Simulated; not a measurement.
Born–Oppenheimer molecular dynamics of a 26-atom Ge3Te3As8Se12 cell at 27.62 Å³/atom, computed with an electronic-structure code: Langevin thermostat at 760 K, 38 steps of 3.0 fs, friction 0.03 1/fs. The run is short and the cell small, so it isn't an equilibrium average.

```yaml
crystal:
  lattice:
    - [8.671616, -0.0366, 0.111598]
    - [-0.0366, 8.855455, 0.056677]
    - [0.111598, 0.056677, 9.352977]
  atoms:
    - { symbol: As, position: [0.8658790682, 0.4461114702, 0.0595444221] }
    - { symbol: As, position: [0.2544715222, 0.1724786661, 0.4664906008] }
    - { symbol: As, position: [0.3952318335, 0.2077406344, 0.8506315898] }
    - { symbol: As, position: [0.637500711, 0.9833151475, 0.2102426939] }
    - { symbol: As, position: [0.5496572881, 0.4260362505, 0.4284711703] }
    - { symbol: As, position: [0.3331463869, 0.9216705367, 0.5019452274] }
    - { symbol: As, position: [0.0538415993, 0.0393153231, 0.0641897758] }
    - { symbol: As, position: [0.8334515241, 0.6422840544, 0.7873842075] }
    - { symbol: Se, position: [0.5684863322, 0.5660108038, 0.1712510478] }
    - { symbol: Se, position: [0.6597722464, 0.8519676462, 0.7834333924] }
    - { symbol: Se, position: [0.4084559121, 0.6285127116, 0.553743943] }
    - { symbol: Se, position: [0.7638775318, 0.2038487401, 0.035228046] }
    - { symbol: Se, position: [0.0492712002, 0.7763379229, 0.6446427592] }
    - { symbol: Se, position: [0.5284775471, 0.4763353399, 0.9447056671] }
    - { symbol: Se, position: [0.7670297609, 0.4597875359, 0.5585662105] }
    - { symbol: Se, position: [0.56195565, 0.0548202951, 0.4539534066] }
    - { symbol: Se, position: [0.1199513511, 0.3077046478, 0.9103674005] }
    - { symbol: Se, position: [0.2463855217, 0.9608304027, 0.767337614] }
    - { symbol: Se, position: [0.043402982, 0.801460103, 0.1475540363] }
    - { symbol: Se, position: [0.0154507332, 0.1679266841, 0.6732943835] }
    - { symbol: Ge, position: [0.4032035433, 0.7618095786, 0.9581699214] }
    - { symbol: Ge, position: [0.8764571161, 0.784990166, 0.437066437] }
    - { symbol: Ge, position: [0.1721252831, 0.4835252217, 0.532967833] }
    - { symbol: Te, position: [0.9999353805, 0.1092051678, 0.3533601091] }
    - { symbol: Te, position: [0.2219237779, 0.4464118214, 0.2161748335] }
    - { symbol: Te, position: [0.3889150735, 0.0971421195, 0.1284324546] }
  symmetry: { detect: false }
basis:
  ecutwfc: 420
kpoints:
  mp_grid: { grid: [1, 1, 1], shift: [0.25, 0.25, 0.25] }
hamiltonian:
  xc: pbe
  dispersion: d3bj
scf:
  occupations: { method: fermi_dirac, width: 0.0655 }
  lower_state_search: "off"
  convergence: { dr2_threshold: 1.0e-06 }
output:
  forces: true
  stress: true
md:
  timestep: 3.0
  n_steps: 38
  ensemble: nvt_langevin
  friction: 0.03
  temperature: 760.0
  initial_velocities: maxwell_boltzmann
  seed: 26386
```

```bash
dft run input.yaml --threads 2 --pin off --max-ram 5120MiB --backend cpu --events-out ev --progress --plain --runs-dir out
```

These are results of an electronic-structure code, DFT PBE+D3(BJ), scalar-relativistic, plane waves, PAW, not measurements.

4 frames, positions in Å (not wrapped into the cell) and forces in eV/Å:

```xyz
26
Lattice="8.672 -0.037 0.112 -0.037 8.855 0.057 0.112 0.057 9.353" Properties=species:S:1:pos:R:3:forces:R:3 pbc="T T T" time_fs=0.0 temperature_K=731 free_energy_over_first_frame_eV=0.000
As    7.499    3.922    0.679    0.510    0.500    0.420
As    2.252    1.545    4.401   -0.560    1.290    0.310
As    3.515    1.873    8.012   -0.660   -0.500    0.530
As    5.516    8.696    2.093    1.150   -0.470    0.150
As    4.799    3.777    4.093   -0.870   -0.140    0.030
As    2.911    8.178    4.784   -0.480   -1.070   -0.030
As    0.473    0.350    0.609   -0.260    0.640   -0.100
As    7.292    5.702    7.494   -0.890   -0.070   -0.070
Se    4.928    5.001    1.697    0.570    0.570    0.920
Se    5.778    7.565    7.449   -0.090   -0.260    0.820
Se    3.581    5.582    5.260    0.680   -0.730    0.090
Se    6.621    1.779    0.426    0.460   -0.600   -0.260
Se    0.471    6.910    6.079   -0.800   -1.210   -0.370
Se    4.671    4.252    8.922   -0.210   -0.050   -1.320
Se    6.697    4.075    5.336    1.410    0.210    0.370
Se    4.922    0.491    4.312    2.010    0.320    0.140
Se    1.131    2.772    8.545    0.570    0.920   -1.050
Se    2.187    8.543    7.259    1.450    0.330    1.340
Se    0.364    7.104    1.430   -0.440   -2.480    0.550
Se    0.203    1.525    6.309    0.210    0.660    0.130
Ge    3.575    6.786    9.050    0.330    0.270   -0.440
Ge    7.620    6.944    4.230    0.030    0.320   -0.600
Ge    1.534    4.306    5.031   -0.750    0.410   -0.470
Te    8.706    0.950    3.423   -1.550    0.190   -0.140
Te    1.932    3.957    2.072   -0.710    0.510   -0.100
Te    3.383    0.853    1.250   -1.090    0.470   -0.830
26
Lattice="8.672 -0.037 0.112 -0.037 8.855 0.057 0.112 0.057 9.353" Properties=species:S:1:pos:R:3:forces:R:3 pbc="T T T" time_fs=39.0 temperature_K=827 free_energy_over_first_frame_eV=-0.557
As    7.358    3.962    0.604    1.140    1.450    0.330
As    2.215    1.689    4.365   -0.690   -0.360    0.650
As    3.463    1.647    8.000    0.090    0.610    0.270
As    5.538    8.708    1.978    0.360   -0.100    0.820
As    4.719    3.688    4.146    0.090   -0.120   -0.500
As    2.922    8.083    4.780    0.260    1.000   -0.210
As    0.197    0.329    0.539    0.120   -0.440    0.490
As    7.310    5.616    7.310   -1.220    0.540    0.740
Se    5.057    5.108    1.795    0.400    0.220    0.090
Se    5.654    7.577    7.480    0.330   -0.840    0.700
Se    3.670    5.492    5.244    0.370    0.460    0.700
Se    6.551    1.865    0.495    0.140   -1.670   -0.670
Se    0.468    6.961    6.078    0.100   -0.680    0.270
Se    4.651    4.250    9.004   -0.200   -0.070   -0.290
Se    6.759    4.240    5.308    0.810   -0.330   -0.260
Se    5.022    0.639    4.278    0.710   -0.790   -0.350
Se    1.099    2.788    8.609    0.480    0.570   -0.900
Se    2.500    8.470    7.309    0.330   -0.390    0.120
Se    0.427    6.940    1.324   -0.360   -0.820    0.270
Se    0.257    1.674    6.230    0.460    0.300    0.190
Ge    3.605    6.610    9.112    0.310    0.480   -0.130
Ge    7.786    7.080    4.255   -0.590    0.230   -1.520
Ge    1.550    4.411    5.086   -1.200    0.130   -0.460
Te    8.591    0.954    3.406   -0.940    0.240   -0.130
Te    1.997    3.915    2.094   -0.530    0.480    0.000
Te    3.324    0.844    1.185   -0.780   -0.090   -0.220
26
Lattice="8.672 -0.037 0.112 -0.037 8.855 0.057 0.112 0.057 9.353" Properties=species:S:1:pos:R:3:forces:R:3 pbc="T T T" time_fs=75.0 temperature_K=871 free_energy_over_first_frame_eV=-0.661
As    7.289    3.962    0.532    0.910    1.350    0.120
As    2.278    1.769    4.419   -0.880   -0.850    0.260
As    3.454    1.590    7.926    0.540    1.530    0.920
As    5.707    8.744    1.923   -0.540   -0.320    0.750
As    4.664    3.632    4.037    0.380    0.480   -0.410
As    2.826    8.090    4.778    0.400    1.000   -0.040
As   -0.004    0.189    0.406    0.630   -0.500    1.050
As    7.159    5.679    7.297   -0.370    0.400    0.410
Se    5.218    5.214    1.782    0.110   -0.200   -0.360
Se    5.585    7.613    7.638    0.420   -0.800    0.210
Se    3.735    5.508    5.176   -0.310   -0.060    0.590
Se    6.498    1.790    0.492    0.350   -0.960   -1.070
Se    0.580    7.043    6.113   -0.920   -0.710   -0.170
Se    4.669    4.193    8.935    0.070    0.140    0.400
Se    6.853    4.367    5.216    0.250    0.020   -0.240
Se    5.091    0.680    4.170    0.310   -0.810   -0.130
Se    1.114    2.829    8.649    0.340    0.160   -0.560
Se    2.605    8.432    7.401   -0.210   -1.190   -0.510
Se    0.415    6.695    1.421   -0.480    0.060    0.270
Se    0.396    1.851    6.310    0.180   -0.020    0.000
Ge    3.582    6.528    9.236    0.180    0.350    0.060
Ge    7.841    7.120    4.165   -0.110    0.060   -1.000
Ge    1.460    4.370    5.109   -0.530    0.830   -0.410
Te    8.501    1.038    3.366   -0.170    0.130   -0.120
Te    2.099    3.942    2.037   -0.210    0.260    0.150
Te    3.310    0.811    1.162   -0.350   -0.360   -0.170
26
Lattice="8.672 -0.037 0.112 -0.037 8.855 0.057 0.112 0.057 9.353" Properties=species:S:1:pos:R:3:forces:R:3 pbc="T T T" time_fs=114.0 temperature_K=1178 free_energy_over_first_frame_eV=-1.243
As    7.309    4.169    0.504   -0.120    0.460   -0.070
As    2.253    1.771    4.458   -0.660    0.900   -0.320
As    3.548    1.679    7.881    0.060    0.870    1.020
As    5.573    8.757    1.839   -0.150   -0.420    0.440
As    4.661    3.628    3.845   -0.210    1.320    0.530
As    2.827    8.379    4.649    1.010   -1.100    0.300
As   -0.160    0.017    0.471    0.740    0.150    0.640
As    6.945    5.858    7.299    0.980   -1.050    0.140
Se    5.344    5.436    1.690    0.610   -0.010    0.120
Se    5.542    7.629    7.746    0.020    0.350    0.050
Se    3.445    5.467    5.280    1.650   -0.640   -0.170
Se    6.547    1.673    0.372    0.670    0.170   -0.340
Se    0.607    6.994    6.219   -0.930   -0.400   -0.410
Se    4.739    3.976    8.892    0.180    0.180   -0.110
Se    6.858    4.552    5.091   -0.480    0.090   -0.160
Se    5.264    0.605    4.180    0.030   -0.310   -0.060
Se    1.279    2.777    8.534    0.560    0.380    0.450
Se    2.732    8.351    7.315   -0.480   -0.480   -0.680
Se    0.325    6.555    1.537   -0.190   -0.330   -0.120
Se    0.597    1.972    6.374   -0.700   -0.270   -0.650
Ge    3.607    6.421    9.353   -0.120   -0.290   -0.020
Ge    7.900    7.036    3.898   -0.140    0.150    0.190
Ge    1.356    4.449    5.042   -1.220    0.590   -0.610
Te    8.549    1.081    3.355   -0.210   -0.040   -0.180
Te    2.257    4.011    1.904   -0.430   -0.190    0.200
Te    3.187    0.721    1.114   -0.470   -0.090   -0.170
```

Over the second half the temperature averages 1039 K and the pressure (kinetic part included, positive in compression) -0.9 GPa. Mean square displacements at the end: As 0.14 Å², Ge 0.16 Å², Se 0.18 Å², Te 0.08 Å² (from the start of this run, the atoms' common shift taken off).

One k point is coarse for so small a cell, so forces and above all the pressure are rough.

Time: 4 min on 2 threads of Intel(R) Xeon(R) 6975P-C (Granite Rapids), with other jobs on the host, peak memory 1.4 GiB.